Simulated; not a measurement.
**Stability checks on a candidate for PdS₂**

The structure comes from a generated guess, relaxed at this level; another structure or a mixture of phases may lie lower.

All numbers below come from an electronic-structure code, DFT PBE, scalar-relativistic, plane waves, PAW. Settings of the last relaxation (3-atom cell): 420 eV, 12×12×1 k points, Gaussian smearing of 0.02 eV, no spin polarisation.

Only a and b repeat, and vacuum parts the sheet from its images along c.

```cif
data_structure
_symmetry_space_group_name_H-M 'P 1'
_symmetry_Int_Tables_number 1
_cell_length_a 3.5522
_cell_length_b 3.5522
_cell_length_c 29.5608
_cell_angle_alpha 90.000
_cell_angle_beta 90.000
_cell_angle_gamma 120.000
_cell_volume 323.03
loop_
_atom_site_label
_atom_site_type_symbol
_atom_site_fract_x
_atom_site_fract_y
_atom_site_fract_z
_atom_site_occupancy
Pd1 Pd 0.00000 0.00000 0.28754 1
S1 S 0.66667 0.33333 0.32952 1
S2 S 0.33333 0.66667 0.24556 1
```

Energies over the elements count from the elements' standard structures at the same level, with no fitted energy shifts.

**Question.** These tests were run: energy against the elements; phonons on a 3×3×1 q mesh. What do they show?

**Answer.**

```tsv
test	result
energy against the elements	−0.180 eV/atom
phonons on a 3×3×1 q mesh	no imaginary mode on the mesh, but the interpolation dips to 5i cm⁻¹ between its points
```

It fails none of these tests. Whether a mixture of other phases lies lower isn't tested here.

The reference form of S is held partly by dispersion forces, which this level lacks. The run for the phonons used a 12×12×1 k mesh.

Wall-clock times, where recorded: PBE single point (2 runs, 3 atoms), 2.1 to 8.6 s each; PBE cell relaxation (2 runs, 3 atoms), 26 to 30 s each; PBE phonon run, 13 min. They ran on one thread of Arm Neoverse V2. Launch command: `dft run input.yaml --threads 1 --pin off --max-ram 2048MiB --backend cpu --events-out ev --progress --plain --runs-dir out`. Each time covers all that its run computed. The hosts were shared with other jobs. The program was a development build.
